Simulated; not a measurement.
A run on HfSiO4 placed in the structure of RbAlF4 (space group No. 123) left the output below. It starts from the PBEsol minimum.

The cell given to it:
```
Hf Si O
1.0
     3.18699    0.00000    0.00000
     0.00000    3.18699    0.00000
     0.00000    0.00000    6.08466
Hf Si O
1 1 4
Direct
  0.00000 0.00000 0.00000
  0.50000 0.50000 0.50000
  0.50000 0.50000 0.81928
  0.50000 0.50000 0.18072
  0.50000 0.00000 0.50000
  0.00000 0.50000 0.50000
```

The log, with set-up remarks and timings taken out:
```
Functional definition: r2SCAN+rVV10
Crystal: 6 atoms, lattice volume = 61.801 Å³
Basis set: ecut = 500 eV, 1563 PW (Γ)
Bands: 33, of which v1, the nominal top of the filled ones, is band 27 counted from 1 (26 counted from 0)
Symmetry: 16 space group operations
Space group: P4/mmm (ITA 123)
k-points: 45 of 256
preconditioner: auto → none  [σ=0.030 eV  ℏωp=34.1 eV]
rVV10 density: all electrons in the spheres
relax step 1: F+E_penalty+E_count = -18644.37233843 eV  max|allowed force component| = 9.350e-2 eV/Å  Δτ_max = 0.0000 Å  P = -1.495 GPa  Ω = 61.801 Å³
relax step 2: F+E_penalty+E_count = -18644.37345627 eV  max|allowed force component| = 1.547e-1 eV/Å  Δτ_max = 0.0062 Å  P = -0.298 GPa  Ω = 61.447 Å³
relax step 3: F+E_penalty+E_count = -18644.37472722 eV  max|allowed force component| = 2.981e-2 eV/Å  Δτ_max = 0.0039 Å  P = +0.126 GPa  Ω = 61.414 Å³
relax step 4: F+E_penalty+E_count = -18644.37476335 eV  max|allowed force component| = 1.562e-2 eV/Å  Δτ_max = 0.0005 Å  P = +0.028 GPa  Ω = 61.447 Å³
relax step 5: F+E_penalty+E_count = -18644.37478045 eV  max|allowed force component| = 2.577e-4 eV/Å  Δτ_max = 0.0008 Å  P = +0.001 GPa  Ω = 61.473 Å³
relax step 6: F+E_penalty+E_count = -18644.37455014 eV  max|allowed force component| = 2.248e-4 eV/Å  Δτ_max = 0.0000 Å  P = +0.006 GPa  Ω = 61.473 Å³  (SCF on a basis re-selected at this cell)
SCF converged after 5 iterations
Free energy (F): -18644.374550 eV
Internal energy: -18644.367025 eV  (E = F + TS)
E sigma→0 (E₀):  -18644.370788 eV
Entropy (-TS):   -0.007525 eV (-1.254 meV/atom)
Fermi energy:    13.093535 eV
--- Per-component energies (eV) ---
  E_band       = -106.961865
  E_kinetic    = 1177.988577
  E_local      = -7282.548656
  E_nonlocal   = -1036.295510
  E_hartree    = 3238.194857
  E_xc         = -624.745729
  E_vxc        = -765.957495
  E_paw        = -8108.781224
  E_vpaw       = 1279.551839
  E_vtau       = 43.906771
  E_ewald      = -6008.299820
  E_core_change = 0.117325
  E_smearing   = -0.007525
--- Forces (eV/Å), atoms counted from 1 ---
  atom   1  Hf      0.00000      0.00000      0.00000
  atom   2  Si      0.00000      0.00000      0.00000
  atom   3  O       0.00000      0.00000      0.00022
  atom   4  O       0.00000      0.00000    -0.00022
  atom   5  O       0.00000      0.00000      0.00000
  atom   6  O       0.00000      0.00000      0.00000
--- Stress (GPa, compression-positive) ---
        0.008513       0.000000       0.000000
        0.000000       0.008513       0.000000
        0.000000       0.000000      -0.000486
  P = ⅓ Tr σ = 0.0055 GPa (0.055 kbar)
--- Relaxed structure (5 steps of the walk, 5 accepted, 1 SCFs on fresh bases) ---
  F+E_penalty+E_count = -18644.37455014 eV   max|allowed force component| = 2.248e-4 eV/Å
  cell:  # Å, volume = 61.4727 Å³
    - [3.178691, 0.000000, 0.000000]
    - [0.000000, 3.178691, 0.000000]
    - [0.000000, 0.000000, 6.083950]
  atoms:
    - { symbol: Hf, position: [0.000000, 0.000000, 0.000000] }
    - { symbol: Si, position: [0.500000, 0.500000, 0.500000] }
    - { symbol: O, position: [0.500000, 0.500000, 0.819881] }
    - { symbol: O, position: [0.500000, 0.500000, 0.180119] }
    - { symbol: O, position: [0.500000, 0.000000, 0.500000] }
    - { symbol: O, position: [0.000000, 0.500000, 0.500000] }
```

**Question.** Write the input file that gave this output.

**Answer.**
```yaml
crystal:
  # lattice and atoms as above
kpoints:
  mp_grid: { grid: [8, 8, 4] }
hamiltonian:
  xc: r2scan
  dispersion: rvv10
scf:
  occupations: { method: fermi_dirac, width: 0.03 }
relax:
  f_tol: 0.01
  cell: {}
  max_steps: 120
```
The term E_vtau belongs to a meta-GGA, which reads the kinetic-energy density. The relax steps with a changing cell volume need the relax block with cell. Keys that aren't typed take their defaults; thresholds and the kind of smearing can't be read off these lines.

Run as `dft run input.yaml --threads 2 --pin off --max-ram 20275MiB --backend cpu --events-out ev --progress --plain --runs-dir out`.

**Question.** It ran on 2 threads of AMD EPYC 7R13 Processor (Zen 3), on a shared host, load about 4.5 per core. About how long did it take, and what peak of host memory did it reach?

**Answer.** About 28 s, with a peak of 0.82 GiB.

The structure was generated, not taken from experiment, and needn't be the ground state; spin polarisation is off.

Overlapping bands make a metal at that level, for which these meshes are coarse; small forces, stresses and energy differences are uncertain. A small overlap in a semilocal functional can be an artefact that a hybrid or GW lifts.
